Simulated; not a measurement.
The elements of this relaxed trial crystal are hidden behind letters.

```
lattice vectors (Å)
   5.7179   -3.2900    0.0000
   5.7179    3.2900    0.0000
   0.0000    0.0000    6.2689
fractional positions
X 0.8636 0.1364 0.3458
X 0.1364 0.8636 0.8458
X 0.1640 0.5368 0.3895
X 0.8360 0.4632 0.8895
X 0.5368 0.1640 0.8895
X 0.4632 0.8360 0.3895
Z 0.1680 0.5068 0.0010
Z 0.8320 0.4932 0.5010
Z 0.5068 0.1680 0.5010
Z 0.4932 0.8320 0.0010
Q 0.8454 0.1546 0.9982
Q 0.1546 0.8454 0.4982
```

Theory: DFT PBE, scalar-relativistic, plane waves, PAW. Settings of the last relaxation (12-atom cell): 420 eV, 4×4×4 k points, Gaussian smearing of 0.02 eV, no spin polarisation.

| Quantity | Value |
| --- | --- |
| Space group | Cmc2_1 (No. 36) |
| Conventional cell | a = 11.436 Å, b = 6.580 Å, c = 6.269 Å |
| Volume per atom | 19.65 Å³ |
| Density | 4.43 g/cm³ |
| Formation energy | −0.545 eV/atom |
| Gap on the 4×4×4 mesh of the 12-atom cell | 2.56 eV |

Energies are uncorrected and count from the elements' standard states at the same level.

Question: X is an s-block element of period 2, Z is a p-block element of period 5 and Q is a p-block element of period 3. Which elements are they?

Answer: X = Be, Z = Te, Q = S, so the formula is Be3Te2S. Density times volume gives a mean mass of 4.43 × 19.65/1.6605 = 52.4 u per atom, and this set has 52.4 u. Among the elements that the hints allow, noble gases aside, only these give it. Be on a site of symmetry m has 2 S at 2.14–2.18 Å and 2 Te at 2.46 Å; Te has 4 Be at 2.44–2.46 Å; S has 4 Be at 2.12–2.18 Å; 1 more site not described.

These runs have no spin–orbit coupling, which can matter for Te. Kohn–Sham gaps at this level usually fall short of measured ones. The missing spin–orbit coupling can work the other way here. A later test with randomly moved atoms came back to the same energy, though modes that don't fit the test's cell weren't probed.

Of two of the runs behind this (PBE cell relaxation; inputs of 12 atoms), the shorter took 28 s of wall time and the longer 93 s, on one thread of AMD EPYC 7R43 (Zen 3). Launch command: `dft run input.yaml --threads 1 --pin off --max-ram 2560MiB --backend cpu --events-out ev --progress --plain --runs-dir out`. The hosts were shared with other jobs. The program was a development build.
